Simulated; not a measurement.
CaS in the CsCl-type structure, relaxed with r2SCAN, was run in a plane-wave code under altered settings. All numbers are computed, without spin polarisation but where a row says otherwise.

```
Ca S
1.0
     3.47687    0.00000    0.00000
     0.00000    3.47687    0.00000
     0.00000    0.00000    3.47687
Ca S
1 1
Direct
  0.00000 0.00000 0.00000
  0.50000 0.50000 0.50000
```

The base run's other keys:
```yaml
kpoints:
  mp_grid: { grid: [4, 4, 4] }
hamiltonian:
  xc: hse06
scf:
  occupations: { method: fixed }
  n_extra_bands: 4
```

It takes 14 iterations with 799 plane waves at 420 eV and 10 k points, and leaves a mean stress of +0.30 GPa. The gap over this mesh is 2.246 eV. It ran on 4 threads of Arm Neoverse N1 (shared host).

Outcomes, with energy and stress as changes against the base:

| setting | outcome | ΔF (meV/atom) | Δ mean stress (GPa) | gap on the mesh (eV) | iterations | wall time |
| --- | --- | --- | --- | --- | --- | --- |
| PBE hybrid, exx coeff 0.75, omega 0.5 1/Å | converged | – | -0.7 | 2.704 | 18 | 7.8 s |
| PBE hybrid, exx coeff 1.0, omega 0.3 1/Å | converged | – | -1.8 | 4.454 | 18 | 8 s |
| hamiltonian.xc: pbe0 | converged | – | 0.0 | 2.955 | 13 | 6 s |
| PBE hybrid, exx coeff 0.75, omega 0.3 1/Å | converged | – | -1.1 | 3.626 | 17 | 7.7 s |
| kpoints.mp_grid.grid: [2, 2, 2] | converged | +543 | +4.9 | 2.102 | 13 | 2.7 s |

A dash marks a value that wasn't obtained or can't be compared. Stress is positive in compression. The base took 6.5 s.

- PBE hybrid, exx coeff 1.0, omega 0.3 1/Å. That is 100 % exact exchange, screened with ω = 0.3 1/Å, against HSE06's 25 % screened at 0.208 1/Å. The mean stress moves by -1.8 GPa and the gap on the mesh by +2.208 eV (to 4.454). Totals of different functionals aren't comparable.
- hamiltonian.xc: pbe0. The mean stress moves by 0.0 GPa and the gap on the mesh by +0.709 eV (to 2.955). It's another functional on the same cell, so totals aren't comparable.
- PBE hybrid, exx coeff 0.75, omega 0.3 1/Å. That is 75 % exact exchange, screened with ω = 0.3 1/Å, against HSE06's 25 % screened at 0.208 1/Å. The mean stress moves by -1.1 GPa and the gap on the mesh by +1.380 eV (to 3.626). Totals of different functionals aren't comparable.
- kpoints.mp_grid.grid: [2, 2, 2]. The free energy moves by +543 meV an atom, the mean stress by +4.9 GPa and the gap on the mesh by -0.145 eV (to 2.102). The mesh is too coarse.

The program warns that its thresholds are loose for a hybrid's stress.

The meshes of the hybrids are coarse, so their gaps aren't converged to the digits shown.
